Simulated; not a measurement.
**3-layer 1T-CrSe2 (AA) in a perpendicular field**

Wanted: the out-of-plane response of the 3-layer 1T-CrSe2 (AA). A positive field points along +c.

Method: plane-wave DFT, PBE+U-D3(BJ), built-in PAW.

### Step 1. The starting structure

The cell holds 9 atoms: 6 Se and 3 Cr. Cell: a = 3.210 Å, b = 3.210 Å, c = 63.006 Å, α = 90.0°, β = 90.0°, γ = 120.0°. Regions: layer 1: 1T-CrSe2, 3 atoms (2 Se and 1 Cr); layer 2: 1T-CrSe2, 3 atoms (2 Se and 1 Cr); layer 3: 1T-CrSe2, 3 atoms (2 Se and 1 Cr). Vacuum lies along c.

### Step 2. Relaxing the slab

The starting cell is a guess, so the in-plane lattice and the atoms are relaxed first, with the slab cut off from its images along the normal.

The input, input.yaml:

```yaml
crystal:
  lattice:
    - [3.21, 0.0, 0.0]
    - [-1.605, 2.7799415461, 0.0]
    - [0.0, 0.0, 63.0061754013]
  atoms:
    - { symbol: Se, position: [0.6666666667, 0.3333333333, 0.3729793127] }
    - { symbol: Cr, position: [0.0, 0.0, 0.398919033], spin: 3.0 }
    - { symbol: Se, position: [0.3333333333, 0.6666666667, 0.4248587533] }
    - { symbol: Se, position: [0.6666666667, 0.3333333333, 0.4740602797] }
    - { symbol: Cr, position: [0.0, 0.0, 0.5], spin: 3.0 }
    - { symbol: Se, position: [0.3333333333, 0.6666666667, 0.5259397203] }
    - { symbol: Se, position: [0.6666666667, 0.3333333333, 0.5751412467] }
    - { symbol: Cr, position: [0.0, 0.0, 0.601080967], spin: 3.0 }
    - { symbol: Se, position: [0.3333333333, 0.6666666667, 0.6270206873] }
  periodic: [true, true, false]
magnetization:
  spin_polarized: true
kpoints:
  mp_grid: { grid: [12, 12, 1] }
hamiltonian:
  xc: pbe
  dispersion: d3bj
  hubbard: { sites: [{ species: Cr, l: d, u_eff: 2.0 }] }
scf:
  occupations: { method: fermi_dirac, width: 0.05 }
  convergence: { dr2_threshold: 1.0e-09 }
relax:
  f_tol: 0.004
  max_steps: 90
  cell: {}
output:
  write_potential: true
  write_density: true
  volumetric_format: npy
```

Run with:

```console
$ dft run input.yaml --threads 8 --pin off --max-ram 12288MiB --backend cpu --events-out ev --progress --plain --runs-dir out
```

Numbers of over 12 decimals in the logs are rounded to 6 here.

The log of the run:

```text
Warning: relax.cell: scf.convergence.dr2_threshold = 1e-9 eV is looser than the 1.33072873384e-10 eV advised for a relaxation that steers and ends on the stress (1e-10 eV for each atom of the cell: 9, times the square of relax.cell.stress_2d_tol = 0.05 N/m over 26.0 Å (the atoms' height at the walk's start and 5 Å past either face), 1.923e-2 GPa, over a crystal's default 0.05). What an SCF threshold leaves in a stress goes as its square root, and in the free energy as the threshold itself, and one threshold admits the most on a small cell: [figures from the program's tests cut] Set scf.convergence.dr2_threshold to 1.33072873384e-10 eV or tighter. [rest of the remark cut]
Se: projections on atomic orbitals take those of the free atom [Ar] 3d10 4s2 4p4, of charge +0.00 (hamiltonian.pseudopotentials.projection_atoms); the dataset's partial waves leave at most 2.3e-6 of an orbital's norm unspanned inside its sphere
Cr: projections on atomic orbitals take those of the free atom [Ne] 3s2 3p6 3d5 4s1, of charge +0.00 (hamiltonian.pseudopotentials.projection_atoms); the dataset's partial waves leave at most 7.0e-7 of an orbital's norm unspanned inside its sphere
Engine: dft, x86_64-unknown-linux-gnu
Pseudopotentials: kind: paw
Pseudopotential: Se, paw, valence charge 16, recommended cutoff 420 eV (normal), Se.paw
Pseudopotential: Cr, paw, valence charge 14, recommended cutoff 420 eV (normal), Cr.paw
Functional definition: PBE
  parameter kappa = 0.804
  parameter beta = 0.066725
  exchange = pbe_x(kappa = kappa, mu = beta*pi^2/3)
  correlation = pbe_c(beta = beta)
Crystal: 9 atoms, lattice volume = 562.243 Å³
Basis set: ecut = 420 eV, 11179 PW (Γ), exchange–correlation on 48×48×864 points (8 copies of the dense FFT grid, shifted against one another)
Bands: 89, of which v1, the nominal top of the filled ones, is band 69 counted from 1 (68 counted from 0)
Symmetry: 12 space group operations
Space group: P-3m1 (ITA 164), of the structure as read, at distance tolerance 8.3e-5 Å
Magnetic group: BNS 164.85 (UNI 1315), of the structure as read, at distance tolerance 8.3e-5 Å
k-points: 19 of 144
Non-local potential: Se, projectors of the file, l = 0: 2, l = 1: 2, l = 2: 3, l = 3: 1
Non-local potential: Cr, projectors of the file, l = 0: 3, l = 1: 2, l = 2: 3, l = 3: 1
PAW form: soft (Blöchl's): semilocal exchange-correlation on the pseudo side does not see the compensation charge
PAW one-centre angular grid: Se, 590 points (default); XC on 64 Gauss nodes
PAW one-centre angular grid: Cr, 590 points (default); XC on 64 Gauss nodes
Initial density: superposition of atomic densities (neutral atoms: chi_scale 0, normalization atom)
Starting moments: Σ|m| = 9 μB on 3 of 9 sites
Initial wavefunctions: pseudopotential atomic-orbital guess
Functional: x = pbe(κ = 0.804, μ = 0.219515), c = pbe(β = 0.066725)
SCF iter   1: F=—  HF=-42953.751590 eV  |F-HF|=—  |Δ(HF+E_count)|=         —  Δρ=5.17e-2 (↑5.17e-2 ↓3.12e-2)  dr2=4.73e1  dr2_m=9.86e-1  M=6.089 μB ∫|m|=7.954 μB  β_m=0.30  ethr=3.10e-3  ⟨swp⟩=12.4  Hψ=18330  notcnv=0  defer=51
preconditioner: auto → none  [metal: Δε(μ)=0.017 eV  Ē_g=9.817 eV  σ=0.050 eV  W_gap=0.08  n_scr=42 (ndim 8)  ℏωp=11.5 eV  f_vac=0.688  D(μ)=8.23/eV (n_scr^D=32)  sad-step TF]
SCF iter   2: F=—  HF=-42949.675589 eV  |F-HF|=—  |Δ(HF+E_count)|=    4.08e0  Δρ=3.02e-2 (↑3.02e-2 ↓9.21e-3)  dr2=8.47e0  dr2_m=1.34e0  M=7.663 μB ∫|m|=10.363 μB  β_m=1.00  ethr=3.10e-3  ⟨swp⟩=4.4  Hψ=8488  notcnv=0  defer=375
SCF iter   3: F=—  HF=-42949.347677 eV  |F-HF|=—  |Δ(HF+E_count)|=   3.28e-1  Δρ=8.53e-3 (↑8.53e-3 ↓5.49e-3)  dr2=1.41e0  dr2_m=3.64e-2  M=7.139 μB ∫|m|=10.352 μB  β_m=0.30  ethr=3.10e-3  ⟨swp⟩=3.7  Hψ=6188  notcnv=0  defer=382
SCF iter   4: F=—  HF=-42949.948721 eV  |F-HF|=—  |Δ(HF+E_count)|=   6.01e-1  Δρ=2.27e-2 (↑2.27e-2 ↓4.04e-3)  dr2=3.24e1  dr2_m=5.16e-1  M=7.131 μB ∫|m|=10.107 μB  β_m=0.30  ethr=1.02e-3  ⟨swp⟩=3.7  Hψ=6088  notcnv=0  defer=378
SCF iter   5: F=—  HF=-42949.622028 eV  |F-HF|=—  |Δ(HF+E_count)|=   3.27e-1  Δρ=8.63e-3 (↑8.63e-3 ↓3.17e-3)  dr2=4.66e0  dr2_m=1.16e-1  M=7.436 μB ∫|m|=10.560 μB  β_m=0.30  ethr=1.02e-3  ⟨swp⟩=4.0  Hψ=7121  notcnv=0  defer=361
SCF iter   6: F=—  HF=-42949.852796 eV  |F-HF|=—  |Δ(HF+E_count)|=   2.31e-1  Δρ=1.08e-2 (↑1.08e-2 ↓3.92e-3)  dr2=3.54e0  dr2_m=8.86e-2  M=7.462 μB ∫|m|=10.563 μB  β_m=0.30  ethr=1.02e-3  ⟨swp⟩=3.6  Hψ=5191  notcnv=0  defer=367
Mixer restart at iter 6: flushing history
spin-set hold released at iteration 6 (site moments contracting): the magnetisation degrees of freedom join the quasi-Newton model from the next iteration; the mixer history was flushed
SCF iter   7: F=—  HF=-42952.866394 eV  |F-HF|=—  |Δ(HF+E_count)|=    3.01e0  Δρ=4.98e-2 (↑4.98e-2 ↓1.14e-2)  dr2=8.79e1  dr2_m=2.09e0  M=6.724 μB ∫|m|=9.170 μB  β_m=0.09  ethr=1.02e-3  ⟨swp⟩=4.4  Hψ=8071  notcnv=0  defer=388  recentre
SCF iter   8: F=—  HF=-42949.871245 eV  |F-HF|=—  |Δ(HF+E_count)|=    3.00e0  Δρ=1.16e-2 (↑1.16e-2 ↓2.73e-3)  dr2=8.97e0  dr2_m=1.14e-1  M=7.411 μB ∫|m|=10.484 μB  β_m=0.10  ethr=1.02e-3  ⟨swp⟩=3.9  Hψ=7545  notcnv=0  defer=365
SCF iter   9: F=—  HF=-42949.614037 eV  |F-HF|=—  |Δ(HF+E_count)|=   2.57e-1  Δρ=5.13e-3 (↑5.13e-3 ↓1.06e-3)  dr2=3.33e-1  dr2_m=4.03e-2  M=7.422 μB ∫|m|=10.631 μB  β_m=0.25  ethr=1.02e-3  ⟨swp⟩=2.4  Hψ=4784  notcnv=0  defer=395
SCF iter  10: F=—  HF=-42949.649232 eV  |F-HF|=—  |Δ(HF+E_count)|=   3.52e-2  Δρ=2.63e-3 (↑2.63e-3 ↓1.91e-3)  dr2=1.66e-1  dr2_m=1.43e-2  M=7.378 μB ∫|m|=10.585 μB  β_m=0.25  ethr=2.41e-4  ⟨swp⟩=2.9  Hψ=4558  notcnv=0  defer=396
SCF iter  11: F=—  HF=-42949.670881 eV  |F-HF|=—  |Δ(HF+E_count)|=         —  Δρ=1.79e-3 (↑1.79e-3 ↓8.92e-4)  dr2=4.84e-2  dr2_m=6.33e-3  M=7.442 μB ∫|m|=10.634 μB  β_m=0.26  ethr=1.20e-4  ⟨swp⟩=3.2  Hψ=4430  notcnv=0  defer=396
Mixer restart at iter 11: flushing history
SCF iter  12: F=—  HF=-42949.754790 eV  |F-HF|=—  |Δ(HF+E_count)|=   8.39e-2  Δρ=4.67e-3 (↑4.67e-3 ↓1.32e-3)  dr2=2.48e0  dr2_m=2.29e-2  M=7.469 μB ∫|m|=10.584 μB  β_m=0.06  ethr=3.51e-5  ⟨swp⟩=3.1  Hψ=5506  notcnv=0  defer=391  recentre
SCF iter  13: F=—  HF=-42949.676073 eV  |F-HF|=—  |Δ(HF+E_count)|=   7.87e-2  Δρ=1.57e-3 (↑1.57e-3 ↓9.45e-4)  dr2=1.66e-1  dr2_m=4.53e-3  M=7.442 μB ∫|m|=10.626 μB  β_m=0.03  ethr=3.51e-5  ⟨swp⟩=2.9  Hψ=6199  notcnv=0  defer=396
SCF iter  14: F=—  HF=-42949.675109 eV  |F-HF|=—  |Δ(HF+E_count)|=   9.64e-4  Δρ=1.43e-3 (↑1.43e-3 ↓7.38e-4)  dr2=9.99e-3  dr2_m=5.41e-3  M=7.442 μB ∫|m|=10.635 μB  β_m=0.01  ethr=3.51e-5  ⟨swp⟩=1.9  Hψ=3667  notcnv=0  defer=396
[...]
SCF iter  19: F=—  HF=-42951.080130 eV  |F-HF|=—  |Δ(HF+E_count)|=   2.10e-7  Δρ=1.30e-5 (↑1.30e-5 ↓6.33e-6)  dr2=5.06e-6  dr2_m=1.16e-7  M=7.299 μB ∫|m|=11.305 μB  β_m=0.53  ethr=1.91e-9  ⟨swp⟩=3.1  Hψ=6791  notcnv=0  defer=384
SCF iter  20: F=—  HF=-42951.080130 eV  |F-HF|=—  |Δ(HF+E_count)|=   2.01e-7  Δρ=6.29e-6 (↑6.29e-6 ↓5.44e-6)  dr2=1.34e-5  dr2_m=1.88e-8  M=7.299 μB ∫|m|=11.305 μB  β_m=0.36  ethr=1.91e-9  ⟨swp⟩=2.9  Hψ=4348  notcnv=0  defer=384  recentre
SCF iter  21: F=—  HF=-42951.080130 eV  |F-HF|=—  |Δ(HF+E_count)|=   5.82e-7  Δρ=3.40e-6 (↑3.40e-6 ↓2.08e-6)  dr2=4.41e-7  dr2_m=1.21e-8  M=7.299 μB ∫|m|=11.305 μB  β_m=0.40  ethr=1.91e-9  ⟨swp⟩=2.9  Hψ=4550  notcnv=0  defer=384
SCF iter  22: F=—  HF=-42951.080130 eV  |F-HF|=—  |Δ(HF+E_count)|=   4.87e-9  Δρ=2.92e-6 (↑2.92e-6 ↓7.34e-7)  dr2=3.49e-7  dr2_m=1.06e-8  M=7.299 μB ∫|m|=11.305 μB  β_m=0.32  ethr=3.19e-10  ⟨swp⟩=2.9  Hψ=4769  notcnv=0  defer=384
SCF iter  23: F=—  HF=-42951.080130 eV  |F-HF|=—  |Δ(HF+E_count)|=   5.70e-9  Δρ=1.32e-6 (↑1.32e-6 ↓7.95e-7)  dr2=8.41e-8  dr2_m=1.67e-9  M=7.299 μB ∫|m|=11.305 μB  β_m=0.27  ethr=2.53e-10  ⟨swp⟩=2.0  Hψ=3720  notcnv=0  defer=384
SCF iter  24: F=—  HF=-42951.080130 eV  |F-HF|=—  |Δ(HF+E_count)|=  9.82e-10  Δρ=6.61e-7 (↑6.61e-7 ↓3.07e-7)  dr2=3.17e-9  dr2_m=1.28e-9  M=7.298 μB ∫|m|=11.305 μB  β_m=0.31  ethr=6.10e-11  ⟨swp⟩=2.2  Hψ=3956  notcnv=0  defer=384
SCF iter  25: F=—  HF=-42951.080130 eV  |F-HF|=—  |Δ(HF+E_count)|=   1.20e-9  Δρ=5.11e-7 (↑5.11e-7 ↓2.98e-7)  dr2=6.81e-9  dr2_m=8.39e-10  M=7.298 μB ∫|m|=11.305 μB  β_m=0.31  ethr=2.30e-12  ⟨swp⟩=3.1  Hψ=6074  notcnv=0  defer=384
iter 26 met the thresholds in force, and the SCF goes on: an eigenvalue changes by 0.25 meV, over its tolerance of 0.06 meV (output.eigenvalues, Limitations)
SCF iter  26: F=-42951.080130 eV  HF=-42951.080130 eV  |F-HF|=5.02e-10  |Δ(HF+E_count)|=  4.22e-10  Δρ=3.14e-7 (↑3.14e-7 ↓1.80e-7)  dr2=8.16e-10  dr2_m=3.29e-10  M=7.298 μB ∫|m|=11.305 μB  β_m=0.55  ethr=1.00e-12  ⟨swp⟩=2.0  Hψ=8262  notcnv=0
SCF iter  27: F=-42951.080130 eV  HF=-42951.080130 eV  |F-HF|=2.30e-9  |Δ(HF+E_count)|=  8.80e-10  Δρ=1.13e-7 (↑1.13e-7 ↓8.19e-8)  dr2=1.24e-9  dr2_m=1.29e-11  M=7.298 μB ∫|m|=11.305 μB  β_m=0.43  ethr=1.00e-12  ⟨swp⟩=2.2  Hψ=3926  notcnv=0  defer=384
SCF iter  28: F=-42951.080130 eV  HF=-42951.080130 eV  |F-HF|=3.03e-9  |Δ(HF+E_count)|=  8.00e-10  Δρ=5.44e-8 (↑5.44e-8 ↓5.12e-8)  dr2=3.34e-10  dr2_m=8.33e-12  M=7.298 μB ∫|m|=11.305 μB  ethr=1.00e-12  ⟨swp⟩=2.0  Hψ=8335  notcnv=0
WARN: dispersion: an atom stands within reach of a switch of its C6 between two reference coordination numbers of its element: through that C6 alone, e_disp changes by 0.025 eV or more while the distances to its neighbours run over a stretch of 0.05 Å that contains this geometry (sites counted from 0 in the run's list of atoms or, in a supercell that it derives, in that cell's: here a list of 9) — site 1 (Cr): coordination number 6.119 (about 5.91 to 6.33 with every neighbour 0.05 Å farther or nearer), switch near 6.223 between the references 1.827 (weight 1.00) and 10.619 (weight 0.00), e_disp changing by some 0.20 eV; [rest of the remark cut]
SCF 1 converged in 28 iterations: F = -42951.080130 eV  dr2 = 3.34e-10
a single-point calculation of the run's input, under the relaxation's own `scf.mixing.negative_modes` where the relaxation goes by `scf.lower_state_search: light` itself or types `scf.max_iter`, was made at the relaxed geometry, from the atoms, in 28 SCF iterations in all. It converged -0.0 meV from the relaxation's final energy, with moments (-0.23, 2.79, -0.24, -0.23, 2.76, -0.23, -0.24, 2.79, -0.23 Bohr magnetons, atom by atom), which does not count as lower, and the relaxation's result stands. No further magnetic order was relaxed to its end, and one can end lower (see `relax.adjacent_minimum`).
SCF converged after 14 iterations
an eigenvalue changed by more than its tolerance at an iteration that met the thresholds in force, so the SCF went on 4 times, its first undamped step at iteration 9: the last check found none over its tolerance
Magnetization: 7.2985 μB (72.6492 up, 65.3508 down)
Absolute magnetization: 11.2137 μB (∫|ρ↑−ρ↓|, with the PAW one-centre terms)
Spin contamination: 1.2136 ħ² per cell (⟨S²⟩ above its minimum at these occupations)
Per-site moments (μB) at R_I (Å): [(-0.228387, 1.036040), (2.791955, 1.031038), (-0.238268, 1.031038), (-0.231538, 1.029931), (2.763246, 1.029931), (-0.231538, 1.029931), (-0.238268, 1.031038), (2.791955, 1.031038), (-0.228387, 1.036040)]
Free energy (F): -42951.080130 eV
Harris-Foulkes:  -42951.080130 eV  (|F-HF|=9.24e-10)
Internal energy: -42951.047158 eV  (E = F + TS)
E sigma→0 (E₀):  -42951.063644 eV
Entropy (-TS):   -0.032972 eV (-3.664 meV/atom)
Fermi energy:    -5.841849 eV
--- Per-component energies (eV) ---
  E_band       = -5062.827227
  E_kinetic    = 1735.711131
  E_local      = -1693861.544175  (includes V_loc(G=0)·N_el)
  E_nonlocal   = -3325.627624
  E_hartree    = 845465.605941
  E_xc         = -1041.368571
  E_vxc        = -1119.473931  (∫ρ·V_xc dr)
  E_hubbard    = 3.931804  (on-site DFT+U / exact-exchange correction)
  E_vhub       = -6.775844  (the Hubbard potential's part of the band-sum identity)
  E_paw        = -15061.498377  (= ΣΔE_a)
  E_vpaw       = 583.673917  (= ΣTr[D̂ρ^β])
  E_aug_tail   = -0.002472  (compensation charges beyond the density's cutoff)
  E_ewald      = 823137.472298
  E_disp       = -3.727113  (pairwise vdW)
  E_smearing   = -0.032972  (= −TS)
  E_closure    = 0.000000  (closes the sum)
  Σ components = -42951.080130   (vs F -42951.080130, Δ=0.00e0)
--- Forces (eV/Å), atoms counted from 1 ---
  atom   1  Se    -0.00000000     0.00000000     0.00104825
  atom   2  Cr    -0.00000000    -0.00000000    -0.00193444
  atom   3  Se    -0.00000000    -0.00000000     0.00105439
  atom   4  Se     0.00000000     0.00000000    -0.00267896
  atom   5  Cr     0.00000000     0.00000000     0.00000000
  atom   6  Se    -0.00000000    -0.00000000     0.00267896
  atom   7  Se     0.00000000     0.00000000    -0.00105439
  atom   8  Cr     0.00000000     0.00000000     0.00193444
  atom   9  Se     0.00000000    -0.00000000    -0.00104825
  max |Σ_I F_I| component: 1.73e-18 eV/Å
--- 2D stress c σ (N/m, compression-positive) ---
        0.015963      -0.000000       0.000000
       -0.000000       0.015963      -0.000000
        0.000000      -0.000000       0.000000
  P = ½ c Tr σ = 0.0160 N/m
--- Band table (eV; the first three rows and the last of 38) ---
  k-point 0 ↑: bands = [... 65 lower, -6.8115, -6.8086, -5.7132, -5.0822, -5.0822, -4.8602, -4.8309, -4.8309, ... 16 higher]
  k-point 1 ↑: bands = [... 65 lower, -6.8383, -6.7991, -6.0788, -5.4476, -5.1374, -5.1262, -4.8942, -4.8780, ... 16 higher]
  k-point 2 ↑: bands = [... 65 lower, -7.0250, -6.7471, -6.2840, -5.9810, -5.7374, -5.3304, -5.1915, -5.0548, ... 16 higher]
  k-point 18 ↓: bands = [... 65 lower, -7.1400, -2.7412, -2.6015, -2.6015, -2.5841, -2.5822, -2.5541, -2.5541, ... 16 higher]
  the weakly bound empty levels are not read free of the cell's end (hubbard_term)
--- Relaxed structure (21 steps of the walk, 19 accepted, 2 SCFs on fresh bases) ---
  F+E_penalty+E_count = -42951.08012964 eV   max|allowed force component| = 2.679e-3 eV/Å   (the final SCF, on the basis selected at the relaxed cell)
  cell:  # Å, volume = 667.3485 Å³
    - [3.497192, 0, 0]
    - [-1.748596, 3.028657, 0]
    - [0, 0, 63.0061754013]
  atoms:
    - { symbol: Se, position: [0.666667, 0.333333, 0.388046] }
    - { symbol: Cr, position: [0, 0, 0.411754] }
    - { symbol: Se, position: [0.333333, 0.666667, 0.435138] }
    - { symbol: Se, position: [0.666667, 0.333333, 0.476689] }
    - { symbol: Cr, position: [0, 0, 0.5] }
    - { symbol: Se, position: [0.333333, 0.666667, 0.523311] }
    - { symbol: Se, position: [0.666667, 0.333333, 0.564862] }
    - { symbol: Cr, position: [0, 0, 0.588246] }
    - { symbol: Se, position: [0.333333, 0.666667, 0.611954] }
```

Wall time 3.8 min (8 threads of AMD EPYC 9B45 (Zen 5), shared host); peak memory 4.1 GiB.

Relaxation path (22 of 24):

```tsv
step	energy less that of the first step (eV)	largest force component (eV/Å)	volume (Å³)
1	0.0000	0.1703	562.24
2	-0.5211	0.0603	618.50
3	-0.6152	0.3722	635.17
4	-1.1092	0.4486	680.21
5	-1.2661	0.3303	668.05
6	-1.1356	2.3416	651.86
8	-1.3396	0.1922	667.01
9	-1.3220	1.6788	661.46
10	-1.3493	0.1453	667.12
11	-1.3501	0.4813	664.39
12	-1.3548	0.0847	666.36
13	-1.3556	0.0407	665.77
14	-1.3559	0.0226	664.96
15	-1.3559	0.0068	665.04
16	-1.3559	0.0059	665.00
17	-1.3560	0.0036	664.93
19	-1.3841	0.0071	666.94
20	-1.3841	0.0059	667.31
21	-1.3841	0.0045	667.36
22	-1.3841	0.0027	667.35
23*	-1.3842	0.0027	667.35
23*	-1.3842	0.0027	667.35
```

Relaxation steps marked * repeat the geometry before them on a plane-wave basis chosen anew for their cell, so energy and pressure can jump there. Other such steps can lie between the rows shown. Relaxation steps 6, 9 were tried and not accepted.

The run keeps the 12 symmetry operations that it works with, so distortions that break them were not tested.

```tsv
cell as run	before	after	change
a (Å)	3.210	3.497	+8.9 %
b (Å)	3.210	3.497	+8.9 %
```

The atoms that moved most (Å, along periodic axes as changes of fractional coordinates times the final cell, across vacuum about the mean position):

```tsv
atom	dx	dy	dz	length
Se9	0.000	0.000	-0.949	0.949
Se1	0.000	0.000	0.949	0.949
Cr8	0.000	0.000	-0.809	0.809
Cr2	0.000	0.000	0.809	0.809
Se7	0.000	0.000	-0.648	0.648
Se3	0.000	0.000	0.648	0.648
Se6	0.000	0.000	-0.166	0.166
Se4	0.000	0.000	0.166	0.166
```

This step gave:

```
energy at zero smearing : -42951.0636 eV
total moment            : 7.298 μB
```

Site moment by atom:

```tsv
atom	site moment (μB)
Se1	-0.23
Cr2	2.79
Se3	-0.24
Se4	-0.23
Cr5	2.76
Se6	-0.23
Se7	-0.24
Cr8	2.79
Se9	-0.23
```

The lattice constant a goes from 3.210 to 3.497 Å.

(Part 1 of 4 ends here.)

[Logs are printed without paths, hosts, clocks, repeated set-up lines and the standing remarks that a program may print on its own settings, such as how far it seeks lower states.]

[Hosts, paths, dates, database ids (printed as entryN), source tags and the programs' standing remarks are cut or masked in the printed files.]

[Maps of the electrostatic potential energy from the program leave out the sawtooth potential of an applied field or a dipole correction, so their vacuum need not be flat; planar profiles and work functions include it.]
